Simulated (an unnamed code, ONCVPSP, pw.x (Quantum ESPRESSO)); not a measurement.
Equation-of-state test of one ONCV potential (C)

```json
{
 "Element": "C (Z = 6)",
 "Generator": "ONCVPSP 4.0.1.1 (patched build)",
 "Type": "optimised norm-conserving Vanderbilt (ONCV)",
 "Functional": "PBE",
 "Relativity": "scalar-relativistic",
 "Frozen core": "[He]",
 "Valence charge": "4",
 "Reference configuration": "2s2 2p2",
 "Partial waves": "2s: rc 1.05 bohr, ncon 3, nbas 8, qcut 6.2 1/bohr, local; 2p: rc 2.90 bohr, ncon 4, nbas 8, qcut 4.2 1/bohr, 1 projector",
 "Local potential": "the s channel",
 "Core correction": "polynomial model core, fcfact 0.35"
}
```

Atomic tests: cutoffs needed: 18 Ha and 70 Ha (the cutoffs (Ha) at which the residual kinetic energy of the hardest occupied pseudo-wave falls to 1 and 0.1 mHa per electron); ghost test: no bound ghost flagged; no localised positive-energy state flagged; largest excitation error: +2626 meV (all-electron minus pseudo) for 2s1 2p0, out of 4 test configurations.

Crystal test: bcc C in pw.x 7.5, no spin, 18³ k-points, Fermi–Dirac smearing 0.01 Ry, cutoffs 165/660 Ry. The reference is all-electron LAPW (unnamed code) with the same functional, mesh and smearing; V0 and B0 come from Birch–Murnaghan fits to the pressures at five volumes. Errors are pseudo minus all-electron; Δ is the rms difference of the E(V) curves that follow from these fits, minima aligned, over ±6 % about the mean V0. Mesh and smearing are coarse, so the numbers serve the comparison and aren't converged zero-temperature values; the lattice is a test structure that the element need not adopt.

| V (Å³/atom) | P all-electron (GPa) | P pseudo (GPa) |
| --- | --- | --- |
| 6.226 | 15.56 | 18.68 |
| 6.390 | 9.46 | 14.27 |
| 6.554 | 4.10 | 10.24 |
| 6.718 | -0.60 | 6.58 |
| 6.882 | -4.71 | 3.26 |

All-electron: a0 = 2.375 Å (V0 = 6.70 Å³/atom), B0 = 182.8 GPa.

Pseudopotential: mean pressure error (GPa): +5.84. The pressure does not cross zero within the volumes sampled, so no fit is given. The largest radius (2.90 bohr) exceeds half the bond length (1.93 bohr), so the spheres overlap, which is one possible source of error among others. This is a poor potential for the solid.

Task: At the middle volume, how do free energy and pressure move when the wave cutoff is lowered (ecutrho kept at four times it)?

Result:

```json
{"cutoff (Ry)": "74", "shift of F (meV/atom)": "+4.4", "shift of P (GPa)": "+0.01"}
{"cutoff (Ry)": "99", "shift of F (meV/atom)": "+3.1", "shift of P (GPa)": "-0.07"}
{"cutoff (Ry)": "132", "shift of F (meV/atom)": "+0.5", "shift of P (GPa)": "-0.23"}
```

Input at the middle volume:

```
&control
  calculation='scf', prefix='x', pseudo_dir='./', outdir='./tmp', tstress=.true., disk_io='none'
/
&system
  ibrav=0, nat=1, ntyp=1, ecutwfc=165, ecutrho=660, nbnd=9,
  occupations='smearing', smearing='fd', degauss=0.01
/
&electrons
  conv_thr=1e-09, mixing_beta=0.4, electron_maxstep=70
/
ATOMIC_SPECIES
C 1.0 C.UPF
CELL_PARAMETERS angstrom
  -1.17891406 1.17891406 1.17891406
  1.17891406 -1.17891406 1.17891406
  1.17891406 1.17891406 -1.17891406
ATOMIC_POSITIONS crystal
C 0.0000 0.0000 0.0000
K_POINTS automatic
18 18 18 0 0 0
```

```bash
pw.x < C.scf.in > C.scf.out
```

Lines of the output:

```
Message from routine setup:
     using ibrav=0 with symmetry is DISCOURAGED, use correct ibrav instead
     lattice parameter (alat)  =       3.8587  a.u.
     unit-cell volume          =      44.2286 (a.u.)^3
     number of electrons       =         4.00
     number of Kohn-Sham states=            9
     kinetic-energy cutoff     =     165.0000  Ry
     charge density cutoff     =     660.0000  Ry
     scf convergence threshold =      1.0E-09
     Exchange-correlation= PBE
     number of k points=   195  Fermi-Dirac smearing, width (Ry)=  0.0100
     iteration #  1     ecut=   165.00 Ry     beta= 0.40
     total energy              =     -11.66362953 Ry
     estimated scf accuracy    <       0.00106376 Ry
     iteration #  2     ecut=   165.00 Ry     beta= 0.40
     total energy              =     -11.66377684 Ry
     estimated scf accuracy    <       0.00037621 Ry
     iteration #  3     ecut=   165.00 Ry     beta= 0.40
     total energy              =     -11.66379732 Ry
     estimated scf accuracy    <       0.00000401 Ry
     iteration #  4     ecut=   165.00 Ry     beta= 0.40
     total energy              =     -11.66379753 Ry
     estimated scf accuracy    <       0.00000002 Ry
     iteration #  5     ecut=   165.00 Ry     beta= 0.40
     the Fermi energy is    12.3246 ev
!    total energy              =     -11.66379753 Ry
     estimated scf accuracy    <          1.7E-10 Ry
     smearing contrib. (-TS)   =      -0.00156275 Ry
     The total energy is F=E-TS. E is the sum of the following terms:
     one-electron contribution =       5.33055494 Ry
     hartree contribution      =       0.20353087 Ry
     xc contribution           =      -4.12802683 Ry
     ewald contribution        =     -13.06829376 Ry
     convergence has been achieved in   5 iterations
          total   stress  (Ry/bohr**3)                   (kbar)     P=      102.43
     Message from routine punch:
     Nothing written, as per user request (disk_io='none')
```

The run at the middle volume (195 k-points, 5 iterations) took about 13 s on one core of a shared host (Neoverse-V2, 192 threads, 1485 GiB, load 31).
